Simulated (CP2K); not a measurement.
Crystal: SnSe.

```xyz
2
Lattice="4.7954 0.0000 0.0000 2.3977 4.1529 0.0000 2.3977 1.3843 3.9154" Properties=species:S:1:pos:R:3 pbc="T T T"
Sn    0.0000    0.0000    0.0000
Se    7.1931    4.1529    2.9366
```

The cell was built by a generator and needn't be a form met in nature.

```yaml
Program: CP2K 2026.2
Task: single point
Functional: PBE
Potentials_or_basis: POTENTIAL_UZH Sn GTH-PBE-q4, Se GTH-PBE-q6; TZVP-MOLOPT-PBE-GTH basis
Density_cutoff: 6123 eV
k_mesh: 7 × 7 × 7
Occupations: fermi-dirac, width 0.05 eV
Spin: no spin polarisation
```

On this cell: pressure 0.4 GPa; largest force zero by symmetry; band gap on the k mesh 0.26 eV, indirect (least direct gap 0.70 eV).

The same run follows on a disturbed copy (atoms moved at random, drawn with an rms of 0.05 Å):

```
CELL_PARAMETERS angstrom
4.79537 0.00000 0.00000
2.39769 4.15291 0.00000
2.39769 1.38430 3.91540
ATOMIC_POSITIONS crystal
Sn 0.00166 0.00614 0.99985
Se 0.75355 0.73023 0.75952
```

**Question.** What does the disturbed cell give?

**Answer.** The energy moves by +7.0 meV/atom; pressure 0.4 GPa; largest force 0.273 eV/Å; band gap on the k mesh 0.20 eV, indirect (least direct gap 0.72 eV).

Forces on the atoms (eV/Å):
```
Sn  -0.064 -0.247  0.099
Se   0.064  0.247 -0.099
```

Stress tensor (GPa, compression positive):
```
 0.03 -0.18 -0.12
-0.18  1.18 -0.40
-0.12 -0.40  0.11
```

Caveats: spin-orbit coupling is left out, which moves the levels of the heavy elements; an odd mesh through Γ misses points on the zone boundary, where band edges often lie; the basis of atomic orbitals isn't converged, which shifts pressures, moduli and gaps.

Cost: of two timed runs behind this (PBE single point; inputs of 2 atoms), the shorter took 14 s of wall time and the longer 21 s, on one thread of Arm Neoverse V1. Launch command: `OMP_NUM_THREADS=1 cp2k.psmp -i snse_scf.inp -o snse_scf.out`. The hosts were shared with other jobs, which can slow a run.
